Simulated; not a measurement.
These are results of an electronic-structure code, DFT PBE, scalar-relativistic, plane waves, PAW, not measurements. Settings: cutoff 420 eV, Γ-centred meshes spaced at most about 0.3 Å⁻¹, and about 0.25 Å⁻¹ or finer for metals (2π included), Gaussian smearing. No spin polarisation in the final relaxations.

Temperature and zero-point effects are left out.

Two forms of SnSbS2 were relaxed alike.

A.

```xyz
4
Lattice="3.7958 0.0000 0.0000 -1.8979 3.2873 0.0000 0.0000 0.0000 7.7735" Properties=species:S:1:pos:R:3 pbc="T T T"
Sn    0.0000    0.0000    0.0000
Sb    0.0000    0.0000    3.8867
S     0.0000    2.1915    2.0785
S     1.8979    1.0958    5.6950
```

B.

```xyz
4
Lattice="5.2659 0.0000 0.0000 0.0000 5.2659 0.0000 0.0000 0.0000 3.5556" Properties=species:S:1:pos:R:3 pbc="T T T"
Sn    2.6329    2.6329    1.7778
Sb    0.0000    0.0000    0.0000
S     0.0000    2.6329    0.4391
S     2.6329    0.0000    3.1165
```

**Question.** Which would you expect to be lower, and how large is the difference?

**Answer.** B is lower, by 9 meV/atom. A has space group P-3m1 (No. 164), 24.2 Å³/atom and no gap on its mesh; B has space group P-4m2 (No. 115), 24.6 Å³/atom and no gap. Counting S or Sb atoms around Sn (for each partner element, those within 1.25 times its shortest distance or 1.15 times the sum of covalent radii, where it is the nearest in units of that sum or under 1.3; a plus sign parts groups by distance over the sum of covalent radii; the shortest distance is added where it exceeds 1.18 times the sum of covalent radii), A has Sn 6 from 3.0 Å and B has Sn 4+4 from 3.0 Å. In A, Sn is surrounded by 6 S at 3.02 Å; around Sb lie 6 S at 2.84 Å; S is surrounded by 3 Sb at 2.84 Å and 3 Sn at 3.02 Å. In B, Sn has 4 S at 2.95 Å and 4 S at 3.44 Å; Sb has 4 S at 2.67 Å; S is surrounded by 2 Sb at 2.67 Å and 2 Sn at 2.95 Å. Both come from invented guesses. A third cell relaxed alike, in P4/mmm, lies 47 meV/atom below the lower of the two.

The k mesh leaves some 4 meV/atom of noise in the energy of each metallic cell. Spin–orbit coupling, which can matter for Sb, is left out. In P-3m1, P-4m2 an odd number of electrons in the primitive cell allows no gap without spin; a larger cell or a magnetic state could open one. Cells relaxed within their symmetry can be saddle points.

Run times: 3 of the runs behind this (PBE cell relaxation; inputs of 4 atoms) took 80 s to 3.3 min of wall time each, on one thread of Arm Neoverse V2. Launch command: `dft run input.yaml --threads 1 --pin off --max-ram 2560MiB --backend cpu --events-out ev --progress --plain --runs-dir out`. The hosts were shared, so the times are rough. The program was a development build.
